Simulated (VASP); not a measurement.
# A VASP 6.6.1 single-point calculation on KH

INCAR

```
MAGMOM = -2 2
LCHARG = .FALSE.
ENCUT = 520
IBRION = -1
NELM = 120
ISPIN = 2
ISYM = -1
NBANDS = 12
LWAVE = .FALSE.
EDIFF = 1E-7
SIGMA = 0.02
LASPH = .TRUE.
ISIF = 2
PREC = Accurate
ISMEAR = -1
GGA = PE
NSW = 0
LREAL = .FALSE.
```

KPOINTS

```
KPOINTS created by Atomic Simulation Environment
0
Gamma
4 4 4
0 0 0
```

POSCAR

```
K  H
 1.0000000000000000
     0.0000000000000000    3.0772219966000001    3.0772219966000001
     3.0772219966000001    0.0000000000000000    3.0772219966000001
     3.0772219966000001    3.0772219966000001    0.0000000000000000
 K   H
   1   1
Cartesian
  0.0000000000000000  0.0000000000000000  0.0000000000000000
  1.5386109983000000  1.5386109983000000  1.5386109983000000
```

The recommended PBE PAW datasets give the neutral cell 10 valence electrons.

Command

```
mpirun -np 1 vasp_std
```

Problem. How does this run end, and what does it give?

Solution. It converged. Results: pressure 0.3 GPa; magnetic moment of the cell 0.00 μB.

OSZICAR

```
N       E                     dE             d eps       ncg     rms          rms(c)
DAV:   1     0.662714341202E+02    0.66271E+02   -0.44431E+03  3072   0.713E+02
DAV:   2     0.129781650412E+02   -0.53293E+02   -0.51930E+02  3624   0.197E+02
DAV:   3     0.108392280333E+02   -0.21389E+01   -0.21173E+01  5120   0.292E+01
DAV:   4     0.107737317777E+02   -0.65496E-01   -0.65168E-01  4072   0.452E+00
DAV:   5     0.107720135027E+02   -0.17183E-02   -0.17156E-02  4720   0.526E-01    0.103E+01
DAV:   6    -0.434602645391E+01   -0.15118E+02   -0.15406E+01  4628   0.705E+00    0.555E+00
DAV:   7    -0.488125397648E+01   -0.53523E+00   -0.14631E+00  4116   0.374E+00    0.392E+00
DAV:   8    -0.456455589894E+01    0.31670E+00   -0.83719E-01  3620   0.296E+00    0.239E+00
DAV:   9    -0.466634181564E+01   -0.10179E+00   -0.28004E-01  4136   0.265E+00    0.122E+00
DAV:  10    -0.468225239051E+01   -0.15911E-01   -0.19745E-02  4024   0.694E-01    0.543E-01
DAV:  11    -0.469712976986E+01   -0.14877E-01   -0.13070E-02  3720   0.550E-01    0.201E-01
DAV:  12    -0.469875725295E+01   -0.16275E-02   -0.50527E-03  4004   0.291E-01    0.852E-02
DAV:  13    -0.469940368133E+01   -0.64643E-03   -0.73620E-04  3584   0.133E-01    0.535E-02
DAV:  14    -0.469965776930E+01   -0.25409E-03   -0.24184E-04  4016   0.658E-02    0.131E-02
DAV:  15    -0.469970031690E+01   -0.42548E-04   -0.61939E-05  3704   0.384E-02    0.709E-03
DAV:  16    -0.469970464473E+01   -0.43278E-05   -0.86902E-06  4140   0.165E-02    0.229E-03
DAV:  17    -0.469970508668E+01   -0.44195E-06   -0.90192E-07  3512   0.582E-03    0.124E-03
DAV:  18    -0.469970514403E+01   -0.57344E-07   -0.19608E-07  3772   0.265E-03
   1 F= -.46997051E+01 E0= -.46997051E+01  d E =-.390109E-11  mag=     0.0000
```

On sound settings PBE gives a gap of 3.68 eV on its mesh and a pressure of 0.3 GPa for the intended cell.

Cost: the VASP run behind this (2 atoms in its input) took 97 s on one MPI rank of Intel Xeon Platinum 8488C. The host was shared, so the time is rough.
